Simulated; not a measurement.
AlH2: from a trial structure to a relaxed crystal

The calculation used DFT PBE, scalar-relativistic, plane waves, PAW. Cutoff 420 eV, Γ-centred k mesh, Gaussian smearing, no spin polarisation in the final step.

The start is a random cell of AlH2 without symmetry, drawn with lower limits on the distances.

```yaml
crystal:
  lattice:
    - [3.88871, 0.00000, 0.00000]
    - [-1.12717, 4.30743, 0.00000]
    - [-1.58560, 1.15098, 3.64402]
  atoms:
    - { symbol: Al, position: [0.55121, 0.49127, 0.36383] }
    - { symbol: Al, position: [0.93262, 0.44021, 0.70753] }
    - { symbol: H, position: [0.73796, 0.00235, 0.89371] }
    - { symbol: H, position: [0.67173, 0.21728, 0.49939] }
    - { symbol: H, position: [0.53024, 0.76160, 0.16592] }
    - { symbol: H, position: [0.23906, 0.42337, 0.13847] }
```

Cell and atoms relax at zero pressure; the relaxation can't lower the symmetry of the start. After a coarse first stage the cell is made exact in the group found at 0.06 Å.

Energies over the elements count from the elements' standard structures at the same level (H₂ as a molecule), with no empirical corrections.

(1) Which crystal results?

(2) What are its volume, energy, density and gap?

Results:

(1) It ends in I222 (No. 23). Conventional cell: a = 4.461 Å, b = 4.546 Å, c = 7.307 Å. Al has 2 H at 1.66 Å and 2 H at 1.87 Å; H is coordinated by 1 Al at 1.66 Å and 1 Al at 1.87 Å.

```xyz
6
Lattice="-2.2306 2.2730 3.6535 2.2306 -2.2730 3.6535 2.2306 2.2730 -3.6535" Properties=species:S:1:pos:R:3 pbc="T T T"
Al    0.0000    0.0000    1.2868
Al    0.0000    0.0000    6.0202
H     0.9850   -0.8854    5.0129
H     1.2456    3.1584    1.3594
H     1.2456    1.3876   -1.3594
H     0.9850    0.8854    2.2941
```

(2) The volume per atom is 12.35 Å³, the density is 1.30 g/cm³ and the energy over the elements is 0.093 eV/atom. The gap on the 8×8×8 mesh is 1.38 eV.

The final run used a 8×8×8 mesh on its 6-atom cell and 0.02 eV smearing. A structure relaxed within its symmetry needn't be a true minimum.

Cost: 2 runs of about 3.1 core-minutes in all, on Intel Xeon (Ice Lake) (shared hosts).